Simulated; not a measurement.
The calculation used DFT PBE, scalar-relativistic, plane waves, PAW, and for the lanthanide a 4f-in-core norm-conserving potential. Cutoff 630 eV, Γ-centred meshes of about 0.25 Å⁻¹ or finer for metals and 0.3 Å⁻¹ for insulators (2π included), Gaussian smearing. No spin polarisation.

These are static total energies at zero pressure.

Two forms of LiDy4Ru were relaxed alike.

A.

```cif
data_structure
_symmetry_space_group_name_H-M 'R-3m:H'
_symmetry_Int_Tables_number 166
_cell_length_a 5.0903
_cell_length_b 5.0903
_cell_length_c 21.9398
_cell_angle_alpha 90.000
_cell_angle_beta 90.000
_cell_angle_gamma 120.000
_cell_volume 492.32
loop_
_atom_site_label
_atom_site_type_symbol
_atom_site_symmetry_multiplicity
_atom_site_Wyckoff_symbol
_atom_site_fract_x
_atom_site_fract_y
_atom_site_fract_z
_atom_site_occupancy
Li1 Li 3 b 0.66667 0.33333 0.83333 1
Dy1 Dy 6 c 0.00000 0.00000 0.70226 1
Dy2 Dy 6 c 0.33333 0.66667 0.78778 1
Ru1 Ru 3 a 0.00000 0.00000 0.00000 1
```

B.

```cif
data_structure
_symmetry_space_group_name_H-M 'P4mm'
_symmetry_Int_Tables_number 99
_cell_length_a 3.4857
_cell_length_b 3.4857
_cell_length_c 12.2342
_cell_angle_alpha 90.000
_cell_angle_beta 90.000
_cell_angle_gamma 90.000
_cell_volume 148.65
loop_
_atom_site_label
_atom_site_type_symbol
_atom_site_symmetry_multiplicity
_atom_site_Wyckoff_symbol
_atom_site_fract_x
_atom_site_fract_y
_atom_site_fract_z
_atom_site_occupancy
Li1 Li 1 a 0.00000 0.00000 0.45348 1
Dy1 Dy 1 b 0.50000 0.50000 0.31543 1
Dy2 Dy 1 a 0.00000 0.00000 0.67409 1
Dy3 Dy 1 b 0.50000 0.50000 0.90870 1
Dy4 Dy 1 a 0.00000 0.00000 0.10815 1
Ru1 Ru 1 b 0.50000 0.50000 0.54015 1
```

Question: Which form is favoured at zero pressure, and by what margin per atom?

Answer: A is lower, by 13 meV/atom. A has space group R-3m (No. 166), 27.4 Å³/atom and no gap on its mesh; B has space group P4mm (No. 99), 24.8 Å³/atom and no gap. Counting all near atoms (those within 1.25 times the shortest distance at each site; a plus sign parts nearer from farther groups; a slash parts the counts of unlike sites), A has Li 6, Dy 1+3/9, Ru 2+6 and B has Li 5+4, Dy 5/12/12+1, Ru 9. The lower one is the more open, so pressure narrows the difference. In A, Li is surrounded by 6 Dy at 3.10 Å; Dy on its first site is surrounded by 3 Ru at 3.04 Å, 6 Dy at 3.33–3.49 Å and 1 Dy at 3.88 Å; around Ru lie 2 Dy at 2.66 Å and 6 Dy at 3.04 Å; 1 more site not described. In B, Li has 4 Ru at 2.68 Å, 1 Dy at 2.70 Å, 4 Dy at 2.99 Å and 4 Li at 3.49 Å; Dy on its first site has 1 Ru at 2.75 Å, 4 Li at 2.99 Å and 8 Dy at 3.49–3.54 Å; Ru has 4 Li at 2.68 Å, 1 Dy at 2.75 Å, 4 Dy at 2.96 Å and 4 Ru at 3.49 Å; 3 more sites not described. Both come from trial cells of a structure search, whose lowest cell (C2/m, 26.4 Å³/atom) lies 83 meV/atom below the lower of the two.

The k mesh leaves some 4 meV/atom of noise in the energy of each metallic cell. Trial moments fell under 0.15 μB along the way in R-3m and P4mm; another start might hold them. With atoms moved at random, A (by 83 meV/atom) fell into a lower structure. B had no clear such test and can be a saddle point. Some structure types and database cells were kept out of the candidates from the start, so a known form may be missing.

The lanthanide is trivalent by construction, without f bands, f moments or other valences.

Wall-clock times, where recorded: PBE single point (2 runs, 6 atoms), 97 s to 1.7 min each on one thread; PBE cell relaxation (3 runs, 6 to 12 atoms), 2.8 to 6.9 min each on 1 to 4 threads; PBE phonon run, 38 min on 3 threads. They ran on Arm Neoverse V1. Launch command of the longest: `dft run input.yaml --threads 3 --pin off --max-ram 8448MiB --backend cpu --events-out ev --progress --plain --runs-dir out`. This isn't a like-for-like benchmark. The hosts were shared, so the times are rough. The program was a development build.
